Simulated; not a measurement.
All cells: G0W0@PBE, full frequency by contour deformation, hard PAW set made for 700 eV, band sums completed; response cutoff 200 eV, empty bands to 110 eV before completion, primitive cells on a 4×4×4 mesh, no spin-orbit coupling. Band edges are those of the mesh. The build that completes the sums treats q → 0 its own way. The mesh is coarse, the sums aren't at the basis limit and many cells are compressed or hypothetical, so the values aren't those of the ambient crystals.

(1) Order these cells by the G0W0 correction to the gap between the Kohn-Sham band edges, largest first.
A. carbon (Fd-3m), 2 atoms, 5.7 Å³ an atom
B. NaI (Fm-3m), 2 atoms, 21.5 Å³ an atom
C. TiO2 (Fm-3m), 3 atoms, 8.4 Å³ an atom
D. Si (Fd-3m), 2 atoms, 20.0 Å³ an atom
E. AlAs (F-43m), 2 atoms, 22.0 Å³ an atom

## Answers

(1) B (1.87 eV), A (1.59 eV), C (1.34 eV), E (0.80 eV), D (0.58 eV).

This ran on a trial build of the method. Model cells at fixed atoms, which needn't be the relaxed known crystals. The mesh overscreens Si, AlAs strongly, which shrinks the G0W0 correction.
